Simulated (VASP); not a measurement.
The system is Zn4Te3O.

```
Zn Te O
1.0
     4.71287    0.00000    0.00000
     0.00000    4.71287    0.00000
     0.00000    0.00000    8.89581
Zn Te O
4 3 1
Direct
  0.00000 0.50000 0.31879
  0.50000 0.00000 0.31879
  0.00000 0.50000 0.68121
  0.50000 0.00000 0.68121
  0.00000 0.00000 0.50000
  0.50000 0.50000 0.14723
  0.50000 0.50000 0.85277
  0.00000 0.00000 0.00000
```

The cell was built by a generator and needn't be a form met in nature.

| Quantity | Value |
| --- | --- |
| Program | VASP 6.6.1 |
| Task | relaxation of cell and atoms |
| Functional | PBE |
| Potentials or basis | VASP PAW PBE potentials, release 64 (Zn, Te, O) |
| Cutoff | 520 eV |
| k mesh | 3 × 3 × 2 |
| Occupations | gaussian, width 0.15 eV |
| Spin | no spin polarisation |

At the start: pressure 0.2 GPa; volume 24.70 Å³/atom.

**Question.** Where does the relaxation end?

**Answer.** Over 9 steps the energy falls by 127.1 meV/atom and the volume is 25.34 Å³/atom (+2.6 %); space group P4/mmm (No. 123, to 0.05 Å).

The path:
```tsv
step	energy change (eV)	largest force (eV/Å)	pressure (GPa)	volume (Å³)
1	0.0000	3.9649	0.23	197.59
2	-0.9270	0.8125	-0.18	198.46
3	-0.9788	0.3537	0.48	198.63
4	-0.9493	0.5139	1.35	198.94
5	-0.9885	0.0601	0.62	198.74
6	-1.0004	0.1469	-0.22	201.72
7	-1.0006	0.1455	0.07	201.80
8	-1.0053	0.1142	0.11	202.04
9	-1.0171	0.0449	0.06	202.73
```

Final structure:
```
CELL_PARAMETERS angstrom
4.70450 0.00000 0.00000
0.00000 4.70450 0.00000
0.00000 0.00000 9.15996
ATOMIC_POSITIONS crystal
Zn 0.00000 0.50000 0.31610
Zn 0.50000 0.00000 0.31610
Zn 0.00000 0.50000 0.68390
Zn 0.50000 0.00000 0.68390
Te 0.00000 0.00000 0.50000
Te 0.50000 0.50000 0.18048
Te 0.50000 0.50000 0.81952
O 0.00000 0.00000 0.00000
```

Caveat: the k mesh is coarse (spacing up to 0.44 Å⁻¹), so the values aren't converged.

The PBE cell relaxation behind this (8 atoms in its input) needed 2.6 min (wall time) on one MPI rank of Intel Xeon Platinum 8488C (Sapphire Rapids). Command: `mpirun -np 1 vasp_std > vasp.out`. The host was shared, so the time is rough.
